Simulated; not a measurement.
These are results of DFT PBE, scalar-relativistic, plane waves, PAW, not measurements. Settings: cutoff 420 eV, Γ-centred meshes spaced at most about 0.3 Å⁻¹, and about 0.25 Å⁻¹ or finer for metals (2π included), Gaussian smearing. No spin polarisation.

Each guess is relaxed in cell and atoms at zero pressure, on a coarse mesh first where it starts far from rest and then on a converged one. The steps can't lower the symmetry of the start, but it can rise. Energies are static (0 K, no zero-point motion).

Two unrelaxed guesses for Ge4IrW:

A.

Space group P-6m2 (No. 187). a = 3.501 Å, b = 3.501 Å, c = 9.019 Å, α = 90.00°, β = 90.00°, γ = 120.00°
```tsv
atom	site	symmetry	x	y	z
Ge	2g	3m.	0.0000	0.0000	0.7072
Ge	2i	3m.	0.6667	0.3333	0.7986
Ir	1a	-6m2	0.0000	0.0000	0.0000
W	1f	-6m2	0.6667	0.3333	0.5000
```

B.

Space group P6/mmm (No. 191). a = 3.654 Å, b = 3.654 Å, c = 7.941 Å, α = 90.00°, β = 90.00°, γ = 120.00°
```csv
atom,site,symmetry,x,y,z
Ge,4h,3m.,0.3333,0.6667,0.7444
Ir,1b,6/mmm,0.0000,0.0000,0.5000
W,1a,6/mmm,0.0000,0.0000,0.0000
```

Question: Which guess leads to the lower structure, and by how much?

Answer: A ends lower, by 291 meV/atom. A: P-6m2 at 16.0 Å³/atom → P-6m2 at 18.2 Å³/atom; B: P6/mmm at 15.3 Å³/atom → P6/mmm at 16.7 Å³/atom. Counting Ge atoms around Ir and W (those within 1.25 times the shortest such distance or 1.15 times the sum of covalent radii), the end of A has Ir 8, W 8 and the end of B has Ir 12, W 12. The end of A and the end of B both hold Ge–Ge bonds in all directions. End of A. Conventional cell: a = 3.902 Å, c = 8.276 Å. Around Ge on its first site lie 3 W at 2.63 Å, 4 Ge at 2.70–2.71 Å and 1 Ir at 2.78 Å; around Ir lie 6 Ge at 2.60 Å and 2 Ge at 2.78 Å; W is surrounded by 6 Ge at 2.63 Å and 2 Ge at 2.83 Å; 1 more site not described. End of B. Conventional cell: a = 4.693 Å, c = 5.247 Å. Around Ge lie 5 Ge at 2.62–2.71 Å, 3 Ir at 3.01 Å and 3 W at 3.01 Å; Ir has 2 W at 2.62 Å and 12 Ge at 3.01 Å; around W lie 2 Ir at 2.62 Å and 12 Ge at 3.01 Å.

Ends held by symmetry can be saddle points. Neither end is the lowest form computed: that has space group P-6m2 (No. 187) and lies 136 meV/atom below the better end. Even the lowest of the cells shown lies +0.29 eV/atom against the elements. These runs have no spin–orbit coupling, which can matter for Ir and W.

Some structure types and database cells were kept out of the candidates from the start, so a known form may be missing.
